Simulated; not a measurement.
Level of theory: DFT PBE, scalar-relativistic, plane waves, PAW. Settings: cutoff 420 eV, Γ-centred meshes spaced at most about 0.3 Å⁻¹, and about 0.25 Å⁻¹ or finer for metals (2π included), Gaussian smearing. No spin polarisation.

All energies are static (0 K, no zero-point motion).

Two relaxed structures of Sb₃As:

A.

Space group P4/mmm (No. 123). a = 5.199 Å, b = 5.199 Å, c = 3.739 Å, α = 90.00°, β = 90.00°, γ = 90.00°
| atom | site | symmetry | x | y | z |
| --- | --- | --- | --- | --- | --- |
| Sb | 1b | 4/mmm | 0.0000 | 0.0000 | 0.5000 |
| Sb | 2f | mmm. | 0.0000 | 0.5000 | 0.0000 |
| As | 1d | 4/mmm | 0.5000 | 0.5000 | 0.5000 |

B.

Space group Fm-3m (No. 225). a = 7.391 Å, b = 7.391 Å, c = 7.391 Å, α = 90.00°, β = 90.00°, γ = 90.00°
| atom | site | symmetry | x | y | z |
| --- | --- | --- | --- | --- | --- |
| Sb | 4b | m-3m | 0.5000 | 0.0000 | 0.0000 |
| Sb | 8c | -43m | 0.2500 | 0.7500 | 0.7500 |
| As | 4a | m-3m | 0.0000 | 0.0000 | 0.0000 |

Question: Which placement of the atoms is lower in energy, and by how much?

Answer: They are level within the accuracy (6 meV/atom apart, with B the lower in these runs). The two share one framework of sites and differ in which element sits where. A has Sb and As ordered on bcc sites, space group P4/mmm (No. 123), 25.3 Å³/atom and no gap on its mesh; B has the BiF3 (D0_3) type, space group Fm-3m (No. 225), 25.2 Å³/atom and no gap. Counting Sb atoms around As (those within 1.25 times the shortest such distance or 1.15 times the sum of covalent radii; a plus sign parts nearer from farther groups; the shortest distance is added where it is long for a bond), A has As 8+4 from 3.2 Å and B has As 8+6 from 3.2 Å. Even the lower one lies +0.30 eV/atom against the reference forms of the elements (uncorrected), so neither is stable at this level. Both come from invented guesses. The lowest form computed isn't among them: it has space group P-6m2 (No. 187), 27.7 Å³/atom and lies 113 meV/atom below the best shown.

The k mesh leaves some 4 meV/atom of noise in the energy of each metallic cell. Spin–orbit coupling, which can matter for Sb, is left out. Cells relaxed within their symmetry can be saddle points.
